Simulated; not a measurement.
Theory: DFT PBE, scalar-relativistic, plane waves, PAW. Settings: cutoff 420 eV, Γ-centred meshes spaced at most about 0.3 Å⁻¹, and about 0.25 Å⁻¹ or finer for metals (2π included), Gaussian smearing. No spin polarisation.

These are static total energies at zero pressure.

Compare these two cells of YTl4, each relaxed at this level.

A.

```yaml
crystal:
  lattice:
    - [-4.07413, 4.07413, 2.25947]
    - [4.07413, -4.07413, 2.25947]
    - [4.07413, 4.07413, -2.25947]
  atoms:
    - { symbol: Y, position: [0.00000, 0.00000, 0.00000] }
    - { symbol: Tl, position: [0.79482, 0.50000, 0.29481] }
    - { symbol: Tl, position: [0.20519, 0.50000, 0.70518] }
    - { symbol: Tl, position: [0.50000, 0.79482, 0.29481] }
    - { symbol: Tl, position: [0.50000, 0.20519, 0.70518] }
```

B.

```yaml
crystal:
  lattice:
    - [4.61990, 0.00000, 0.00000]
    - [0.00000, 4.61990, 0.00000]
    - [0.00000, 0.00000, 7.70321]
  atoms:
    - { symbol: Y, position: [0.50000, 0.50000, 0.40139] }
    - { symbol: Tl, position: [0.00000, 0.00000, 0.34883] }
    - { symbol: Tl, position: [0.50000, 0.00000, 0.69874] }
    - { symbol: Tl, position: [0.00000, 0.50000, 0.69874] }
    - { symbol: Tl, position: [0.50000, 0.50000, 0.99611] }
```

Question: Which is lower in energy, and by how much?

Answer: A is lower, by 20 meV/atom. A has space group I4/mmm (No. 139), 30.0 Å³/atom and no gap on its mesh; B has space group P4mm (No. 99), 32.9 Å³/atom and no gap. Counting all near atoms (those within 1.25 times the shortest distance at each site; a slash parts the counts of unlike sites), A has Y 8, Tl 9 and B has Y 9, Tl 5/8/10. The denser one is the lower, and pressure would at first widen the difference. Both come from invented guesses. The lowest form computed isn't among them: it has Y and Tl ordered on fcc sites, space group C2/m (No. 12), 28.6 Å³/atom and lies 87 meV/atom below the best shown.

For metals, differences of a few meV/atom aren't resolved. Spin–orbit coupling, which can matter for Tl, is left out. Cells relaxed within their symmetry can be saddle points. Some types were kept out of the candidates beforehand, so the set may lack a known form.
